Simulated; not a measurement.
# YSb (antiNiAs): other levels of theory at one geometry

One table from this session's results is given with a row withheld; the runs are named, their logs left out.

Method: DFT at several levels, plane waves, PAW.

3 further runs of the same task are left out: 1 that didn't finish, 2 set aside as unsound or not needed. Runs told in other sessions of the task aren't counted.

## The starting structure

The structure is hexagonal, space group P6_3/mmc (No. 194). The conventional cell has a = 4.433 Å, b = 4.433 Å, c = 6.999 Å, α = 90.00°, β = 90.00°, γ = 120.00°. Y (site symmetry -6m2) has 6 Sb at 3.10 Å in its first shell of neighbours. Sb (site symmetry -3m) is surrounded by 6 Y at 3.10 Å and 2 Sb at 3.50 Å.

As a file:

```
CELL_PARAMETERS angstrom
4.43274 0.00000 0.00000
-2.21637 3.83887 0.00000
0.00000 0.00000 6.99880
ATOMIC_POSITIONS crystal
Y 0.33333 0.66667 0.25000
Y 0.66667 0.33333 0.75000
Sb 0.00000 0.00000 0.00000
Sb 0.00000 0.00000 0.50000
```

This cell comes from an earlier session at PBE: 29.774 Å³/atom at 0.01 GPa, on a 8×8×6 mesh, metallic.

Levels to run: PBE+SOC; r²SCAN; PBEsol; LDA; HSE06. Hardware: 2 threads of Arm Neoverse V2, shared host.

Set-up of the first run:

Input file input.yaml:

```yaml
crystal:
  lattice:
    - [4.4327439415, 0.0, 0.0]
    - [-2.2163719708, 3.8388688618, 0.0]
    - [0.0, 0.0, 6.9988028934]
  atoms:
    - { symbol: "Y", position: [0.3333333333, 0.6666666667, 0.25] }
    - { symbol: "Y", position: [0.6666666667, 0.3333333333, 0.75] }
    - { symbol: Sb, position: [0.0, 0.0, 0.0] }
    - { symbol: Sb, position: [0.0, 0.0, 0.5] }
basis:
  ecutwfc: 420
  ecutrho_ratio: 4
kpoints:
  mp_grid: { grid: [8, 8, 6] }
hamiltonian:
  xc: pbe
scf:
  occupations: { method: gaussian, width: 0.05 }
output:
  forces: true
  stress: true
  eigenvalues: true
  populations: true
  dos: { projected: true, de: 0.02 }
  write_density: true
  write_potential: true
  elf: true
  volumetric_format: npy
magnetization:
  noncollinear: true
  spin_orbit: true
```

Run with:

```bash
$ dft run input.yaml --threads 2 --pin off --max-ram 2662MiB --backend cpu --events-out ev --progress --plain --runs-dir out
```

Among the steps run: PBE+SOC; r²SCAN; PBEsol; LDA; HSE06.

One table of the session follows, with a row left open; its other results are not shown here.

```
  level  pressure (GPa)
    PBE             0.0
    LDA            -4.2
 PBEsol               ?
PBE+SOC             0.0
 r²SCAN             0.0
  HSE06            -0.7
```

**Question.** Estimate the row for PBEsol.

The run gave: pressure (GPa): -2.5. In the column «pressure (GPa)» it lies between LDA (-4.2) and HSE06 (-0.7).

The pressure runs from -4.2 GPa (LDA) to 0.0 GPa (PBE); a negative pressure means that level wants a smaller cell, a positive one a larger cell. Total energies of different levels have different zeros and can't be compared.

To keep in mind: Warnings in the runs' records: stress scf threshold loose, stress exchange threshold loose, filled band counts differ across k points.

Wall times with 4 atoms in the input: PBEsol single point, 4.9 s; LDA single point, 5.5 s; r2SCAN single point, 12 s; PBE single point, 34 s; PBE single point with spin-orbit coupling, 42 s; HSE06 single point, 84 s. They ran on 2 threads of Arm Neoverse V2. This isn't a like-for-like benchmark. The machines were shared, so the times are rough. The program was a development build.
